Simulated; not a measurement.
# BeGe₂ and its competing phases

The calculation used an electronic-structure code, DFT PBE, scalar-relativistic, plane waves, PAW. Settings: cutoff 420 eV, Γ-centred meshes spaced at most about 0.3 Å⁻¹, and about 0.25 Å⁻¹ or finer for metals (2π included), Gaussian smearing. No spin polarisation.

Formation energies are uncorrected and refer to the elements' standard structures at the same level.

All energies are static (0 K, no zero-point motion).

The competitors are the elements and 1 reference phase of this chemical system (from databases or known types: Be2Ge), relaxed at the same level; other known phases may be missing.

The candidate was reached from: random cell.

```
Be Ge
1.0
     3.36690    0.00000    0.00000
    -1.68345    2.91582    0.00000
     0.00000    0.00000    5.35693
Be Ge
1 2
Direct
  0.00000 0.00000 0.00000
  0.33333 0.66667 0.74085
  0.33333 0.66667 0.25915
```

Q: Where does it stand against these competitors?

A: Not stable. Its formation energy is 0.435 eV/atom. The lowest competing mixture at this composition is this:

| phase | space group | source | share of atoms | ΔE_f (eV/atom) |
| --- | --- | --- | --- | --- |
| Be | - | element | 0.3333 | 0.000 |
| Ge | - | element | 0.6667 | -0.0032 |

The lowest database cell of Ge (-0.0032) lies slightly below the reference, hence the non-zero entry.

The mixture lies at -0.002 eV/atom, and the candidate lies 0.44 eV/atom above it. The candidate matches no cell in the subsets of the Crystallography Open Database and the Materials Project at hand. The margin is far too high for a likely synthesis. It holds Ge–Ge pairs (shortest 2.58 Å).
